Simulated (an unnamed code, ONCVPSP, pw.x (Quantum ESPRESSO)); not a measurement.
Equation-of-state test of one ONCV potential (Ra (Z = 88))

ONCVPSP 4.0.1 input, shortened (lines: element, Z, core and valence counts, functional; n l f; lmax; l rc ep ncon nbas qcut; lloc lpopt rc5 dvloc0; l nproj debl; icmod fcfact rcfact), PBE, scalar-relativistic:

```
  Ra 88.00   14    2        4      upf
    1    0    2.00
    2    0    2.00
    2    1    6.00
    3    0    2.00
    3    1    6.00
    3    2   10.00
    4    0    2.00
    4    1    6.00
    4    2   10.00
    4    3   14.00
    5    0    2.00
    5    1    6.00
    5    2   10.00
    6    0    2.00
    6    1    6.00
    7    0    2.00
    2
    0    3.70    0.00    4    8    1.40
    1    2.45    0.00    3    6    2.90
    2    2.45    0.06    4    8    4.50
    2    5    2.45    0.00
    0    2    1.70
    1    2    2.90
    2    0    3.40
    3    5.50    1.65
```

In the d channel the program set the typed energies aside and used 0.050 Ha.

Atomic tests: cutoffs needed: 4.4 Ha and 19 Ha (the cutoffs (Ha) at which the residual kinetic energy of the hardest occupied pseudo-wave falls to 1 and 0.1 mHa per electron) The cutoffs count occupied waves only; projector 2 of the p channel, the hardest unoccupied one, needs 19 Ha at the loose tolerance.; ghost test: no bound ghost flagged; GHOST(+) flagged for s at 35.7 eV; largest excitation error: -136 meV (all-electron minus pseudo) for 6p6 7s0, out of 4 test configurations.

Crystal test: bcc Ra in pw.x 7.5, no spin, 9³ k-points, Fermi–Dirac smearing 0.01 Ry, cutoffs 50/200 Ry. The reference is all-electron LAPW (unnamed code) with the same functional, mesh and smearing; V0 and B0 come from Birch–Murnaghan fits to the pressures at five volumes. Errors are pseudo minus all-electron; Δ is the rms difference of the E(V) curves that follow from these fits, minima aligned, over ±6 % about the mean V0. Mesh and smearing are coarse, so the numbers serve the comparison and aren't converged zero-temperature values; the lattice is a test structure that the element need not adopt.

| V (Å³/atom) | P all-electron (GPa) | P pseudo (GPa) |
| --- | --- | --- |
| 64.820 | 0.81 | 1.00 |
| 66.526 | 0.56 | 0.72 |
| 68.232 | 0.34 | 0.48 |
| 69.938 | 0.13 | 0.26 |
| 71.644 | -0.05 | 0.06 |

All-electron: a0 = 5.221 Å (V0 = 71.15 Å³/atom), B0 = 7.5 GPa.

Pseudopotential: mean pressure error (GPa): +0.14. The pressure does not cross zero within the volumes sampled, so no fit is given. This is a poor potential for the solid. The generator flags a localised state at positive energy (s at 36 eV).

Problem. At the middle volume, how do free energy and pressure move when the wave cutoff is lowered (ecutrho kept at four times it)?

Solution.

```
cutoff (Ry)  shift of F (meV/atom)  shift of P (GPa)
         22                  +59.9             -0.09
         30                  +48.7             -0.15
         40                   +4.2             -0.08
```

The run at the middle volume (35 k-points, 6 iterations) took about 12 s on one core of a shared host (AMD EPYC 7R43 64-Core Processor, 256 threads, 1004 GiB, load 138).
